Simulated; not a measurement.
These are results of DFT PBE, scalar-relativistic, plane waves, PAW, not measurements. All cells share a 420 eV cutoff and Γ-centred k meshes spaced at most about 0.3 Å⁻¹ (about 0.25 or finer for metals, 2π included). Collinear spin in cells that started with moments and kept them past the coarse steps, no spin elsewhere.

Temperature and zero-point effects are left out. All come from trial cells, and lower structures may exist.

Question: Order these relaxed structures of YReF3 by energy, lowest first, with the energy over the lowest of them.
1. Space group Pm-3m (No. 221), cubic, a = 4.514 Å. Y is surrounded by 6 F at 2.26 Å; around Re lie 12 F at 3.19 Å (long contacts); around F lie 2 Y at 2.26 Å, 4 Re at 3.19 Å and 8 F at 3.19 Å.
2. Space group Pm-3m (No. 221), cubic, a = 4.287 Å. Y is surrounded by 12 F at 3.03 Å and 8 Re at 3.71 Å; Re is surrounded by 6 F at 2.14 Å and 8 Y at 3.71 Å; around F lie 2 Re at 2.14 Å, 4 Y at 3.03 Å and 8 F at 3.03 Å.
3. Space group P4mm (No. 99), tetragonal, a = 3.469 Å, c = 5.495 Å. Y has 8 F at 2.36–2.46 Å and 4 Re at 3.26 Å; around Re lie 1 F at 2.04 Å, 4 F at 2.46 Å and 4 Y at 3.26 Å; F on a site of symmetry 4mm has 1 Re at 2.04 Å, 4 F at 2.43 Å and 4 Y at 2.46 Å; F on a site of symmetry 2mm is surrounded by 2 Y at 2.36 Å, 6 F at 2.43–2.45 Å and 2 Re at 2.46 Å.

Answer: 1 (0 meV/atom), 3 (54 meV/atom), 2 (851 meV/atom). Forms: 1 cubic perovskite type, Pm-3m, moments up to 4.2 μB; 3 P4mm, no spin; 2 cubic perovskite type, Pm-3m, no spin. Counting F atoms around Re and Y (those within 1.25 times the shortest such distance or 1.15 times the sum of covalent radii; a plus sign parts nearer from farther groups; the shortest distance is added where it is long for a bond): cell 1 has Y 6, Re 12 from 3.2 Å; cell 3 has Y 8, Re 1+4; cell 2 has Y 12 from 3.0 Å, Re 6.

Spin–orbit coupling, which can matter for Re, is left out. In P4mm, Pm-3m at 15.8 Å³/atom an odd number of electrons in the primitive cell allows no gap without spin; a larger cell or a magnetic state could open one. Another magnetic order may lie lower. Cells relaxed within their symmetry can be saddle points. Some structure types and database cells were kept out of the candidates from the start, so a known form may be missing.

Timing: 3 of the runs behind this (PBE cell relaxation; inputs of 5 atoms) needed 13 s to 1.7 min of wall time each, on one thread of Intel Xeon 6975P-C (Granite Rapids). Launch command: `dft run input.yaml --threads 1 --pin off --max-ram 2560MiB --backend cpu --events-out ev --progress --plain --runs-dir out`. The hosts were shared, and the program was a development build.
